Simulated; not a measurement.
K2S: rattling a relaxed structure

The cell was reached from a generator's guess, though it ends in a space group that the Crystallography Open Database lists for this formula.

Method: DFT PBE, scalar-relativistic, plane waves, PAW. Cutoff 420 eV; k points 6×6×6 on the computed 3-atom cell (Γ-centred); Gaussian smearing, width 0.02 eV; no spin polarisation.

The cell below (3 atoms, space group Fm-3m (No. 225)) is relaxed within its symmetry.

```xyz
3
Lattice="0.0000 3.7291 3.7291 3.7291 0.0000 3.7291 3.7291 3.7291 0.0000" Properties=species:S:1:pos:R:3 pbc="T T T"
K     5.5936    5.5936    5.5936
K     1.8645    1.8645    1.8645
S     3.7291    3.7291    3.7291
```

For the test a repeat of it with 6 atoms (edges 5.27, 5.27, 9.13 Å) was strained at random (σ = 1.5 % a component), the atoms were moved at random (σ = 0.15 Å), and all was relaxed again on a coarse 4×4×4 mesh (in the run’s order of axes) with 0.10 eV smearing, with no symmetry imposed.

Task: Is the structure stable against such a distortion?

Result: It returns, within 1 meV/atom of the unmoved cell on that mesh and with the same symmetry when read at 0.1 Å (P1 at 0.01 Å, so small strains and shifts remain). No instability shows in this cell; modes of other wave vectors, which need another repeat, aren't tested.

Wall times, where recorded: PBE single point (6 atoms), 7.2 s; PBE cell relaxation (2 runs, 3 to 6 atoms), 6.6 s to 1.9 min each. They ran on one thread of Intel Xeon at 2.5 GHz (Skylake/Cascade Lake). This isn't a like-for-like benchmark. The hosts were shared, so the times are rough. The program was a development build.
